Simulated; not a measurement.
Input

```yaml
crystal:
  lattice:
    - [2.6928520037, 0.0, 0.0]
    - [-1.3464260018, 2.3320782438, 0.0]
    - [0.0, 0.0, 8.7851501055]
  atoms:
    - { symbol: Rh, position: [0.0, 0.0, 1.0] }
    - { symbol: Rh, position: [0.0, 0.0, 0.5] }
    - { symbol: Rh, position: [0.3333333333, 0.6666666667, 0.25] }
    - { symbol: Rh, position: [0.6666666667, 0.3333333333, 0.75] }
hamiltonian:
  xc: lda
  pseudopotentials:
    kind: paw
    paw:
      Rh: "pseudopotentials/Rh.paw"
basis:
  ecutwfc: 420
  fft_grid_basis: typed
kpoints:
  mp_grid: { grid: [15, 15, 4], shift: [0, 0, 0] }
magnetization:
  spin_polarized: false
scf:
  occupations: { method: fermi_dirac, width: 0.1 }
  lower_state_search: "off"
output:
  stress: true
  write_density: true
  write_potential: true
  elf: true
  volumetric_format: npy
```

Terminal output

```
Warning: the record states the generating functional pbe (its physics header spells it `PBE`), which answers neither for hamiltonian.xc's functional nor for the lda family's — results may be inconsistent (PPs are generated against a specific XC)
Engine: dft, aarch64-unknown-linux-gnu
Pseudopotentials: kind: paw
Pseudopotential: Rh, paw, valence charge 17, recommended cutoff 420 eV (normal) 
Functional definition: SPW92
  exchange = slater_x
  correlation = pw_c
Crystal: 4 atoms, lattice volume = 55.170 Å³
Basis set: ecut = 420 eV, 1091 PW (Γ)
Bands: 41, of which v1, the nominal top of the filled ones, is band 34 counted from 1 (33 counted from 0)
Symmetry: 24 space group operations
Space group: P63/mmc (ITA 194), of the structure as read, at distance tolerance 3.8e-5 Å
k-points: 81 of 900
Non-local potential: Rh, projectors of the file, l = 0: 3, l = 1: 2, l = 2: 2, l = 3: 1
PAW form: soft (Blöchl's): semilocal exchange-correlation on the pseudo side does not see the compensation charge
PAW frozen core: Rh, regenerated for the run's functional, and the local potential with it (the file was generated under x = pbe(κ = 0.804, μ = 0.2195149727645171), c = pbe(β = 0.06672455060314922))
PAW one-centre angular grid: Rh, 590 points (default); XC on 64 Gauss nodes
Initial density: superposition of atomic densities (neutral atoms: chi_scale 0, normalization atom), corrected by the library's trained network
Initial wavefunctions: pseudopotential atomic-orbital guess
Functional: x = slater, c = lda
SCF iter   1: F=—  HF=-25114.535592 eV  |F-HF|=—  |Δ(HF+E_count)|=         —  Δρ=1.22e-2  dr2=4.65e-2  ethr=1.77e-3  ⟨swp⟩=6.1  Hψ=11609  notcnv=0  defer=7
SCF iter   2: F=—  HF=-25114.526972 eV  |F-HF|=—  |Δ(HF+E_count)|=   8.62e-3  Δρ=6.06e-3  dr2=9.43e-3  ethr=6.84e-5  ⟨swp⟩=1.9  Hψ=4800  notcnv=0  defer=9
SCF iter   3: F=—  HF=-25114.523617 eV  |F-HF|=—  |Δ(HF+E_count)|=   3.36e-3  Δρ=9.05e-4  dr2=1.15e-4  ethr=1.39e-5  ⟨swp⟩=2.0  Hψ=4654  notcnv=0  defer=9
SCF iter   4: F=—  HF=-25114.523595 eV  |F-HF|=—  |Δ(HF+E_count)|=   2.13e-5  Δρ=8.68e-5  dr2=1.66e-6  ethr=1.70e-7  ⟨swp⟩=2.3  Hψ=5730  notcnv=0  defer=9
SCF iter   5: F=—  HF=-25114.523594 eV  |F-HF|=—  |Δ(HF+E_count)|=   1.58e-6  Δρ=2.09e-5  dr2=7.88e-8  ethr=2.44e-9  ⟨swp⟩=2.1  Hψ=4160  notcnv=0  defer=9
SCF iter   6: F=-25114.523594 eV  HF=-25114.523594 eV  |F-HF|=3.82e-10  |Δ(HF+E_count)|=   1.16e-8  Δρ=2.78e-6  dr2=2.66e-9  ethr=1.16e-10  ⟨swp⟩=6.3  Hψ=20478  notcnv=0
SCF 1 converged in 6 iterations: F = -25114.523594 eV  dr2 = 2.66e-9
SCF converged after 6 iterations
Free energy (F): -25114.523594 eV
Harris-Foulkes:  -25114.523594 eV  (|F-HF|=3.82e-10)
Internal energy: -25114.334533 eV  (E = F + TS)
E sigma→0 (E₀):  -25114.429064 eV
Entropy (-TS):   -0.189060 eV (-47.265 meV/atom)
Fermi energy:    21.996086 eV
--- Per-component energies (eV) ---
  E_band       = -365.260291
  E_kinetic    = 2292.899865
  E_local      = -6288.249766  (includes V_loc(G=0)·N_el)
  E_nonlocal   = 1440.992869
  E_hartree    = 2198.684323
  E_xc         = -882.285909
  E_vxc        = -1112.401106  (∫ρ·V_xc dr)
  E_paw        = -13855.149706  (= ΣΔE_a)
  E_vpaw       = -1095.872835  (= ΣTr[D̂ρ^β])
  E_aug_tail   = 0.002983  (compensation charges beyond the density's cutoff)
  E_ewald      = -10023.719122
  E_core_change = 2.489929  (= ΣΔE_core)
  E_smearing   = -0.189060  (= −TS)
  E_closure    = 0.000000  (closes the sum)
  Σ components = -25114.523594   (vs F -25114.523594, Δ=0.00e0)
--- Stress (GPa, compression-positive) ---
      -11.124970       0.000000       0.000000
        0.000000     -11.124970      -0.000000
        0.000000      -0.000000     -11.253860
  P = ⅓ Tr σ = -11.1679 GPa (-111.679 kbar)
--- Band table (eV; the first three rows and the last of 81) ---
  k-point 0: bands = ["-56.7372", "-56.6861", "-56.6755", "-56.6239", "-25.0023", "-24.6418", "-24.6404", "-24.3716", "-24.3716", "-24.3286", "-24.3286", "-24.3115", "-24.3115", "-24.2682", "-24.2682", "-24.2675", "13.9421", "15.7420", "15.7577", "15.8282", "18.7548", "18.7883", "18.8243", "18.8243", "18.8641", "18.8641", "18.8878", "19.2498", "19.2498", "19.3551", "19.3551", "20.5567", "20.5567", "21.1500", "21.1500", "21.6531", "21.6531", "22.4325", "22.4325", "22.6661", "30.4740"]
  k-point 1: bands = ["-56.7330", "-56.7030", "-56.6585", "-56.6282", "-24.9752", "-24.7807", "-24.4997", "-24.3678", "-24.3678", "-24.3414", "-24.3414", "-24.2988", "-24.2988", "-24.2964", "-24.2720", "-24.2720", "14.0995", "15.1776", "15.8659", "15.9828", "18.5610", "18.8232", "18.8677", "18.8677", "18.9142", "18.9142", "19.1803", "19.1803", "19.2750", "19.2750", "19.5770", "20.6555", "20.6555", "21.0618", "21.0618", "21.7942", "21.7942", "22.0826", "22.3339", "22.3339", "31.2344"]
  k-point 2: bands = ["-56.7209", "-56.7209", "-56.6405", "-56.6405", "-24.8977", "-24.8977", "-24.3783", "-24.3783", "-24.3570", "-24.3570", "-24.3570", "-24.3570", "-24.2829", "-24.2829", "-24.2829", "-24.2829", "14.5455", "14.5455", "15.9518", "15.9518", "18.6695", "18.6695", "18.9643", "18.9643", "18.9643", "18.9643", "19.1281", "19.1281", "19.1281", "19.1281", "20.8291", "20.8291", "20.8660", "20.8660", "20.8660", "20.8660", "22.0815", "22.0815", "22.0815", "22.0815", "33.0109"]
  k-point 80: bands = ["-56.6023", "-56.6023", "-56.5918", "-56.5918", "-24.8303", "-24.8303", "-24.8059", "-24.8059", "-24.7018", "-24.7018", "-24.6848", "-24.6848", "-24.4654", "-24.4654", "-24.4527", "-24.4527", "16.8020", "16.8020", "17.3820", "17.3820", "17.7226", "17.7226", "17.9237", "17.9237", "18.8053", "18.8053", "18.8288", "18.8288", "20.2201", "20.2201", "20.9243", "20.9243", "22.1248", "22.1248", "22.3765", "22.3765", "28.8277", "28.8277", "28.9585", "28.9585", "29.6679"]
```

Launched by

```sh
dft run input.yaml --threads 2 --pin off --max-ram 5120MiB --backend cpu --events-out ev --progress --plain --runs-dir out
```

On 2 threads of Arm Neoverse V2 (shared host) this took about 4.1 s of wall time and 8 s of CPU time.
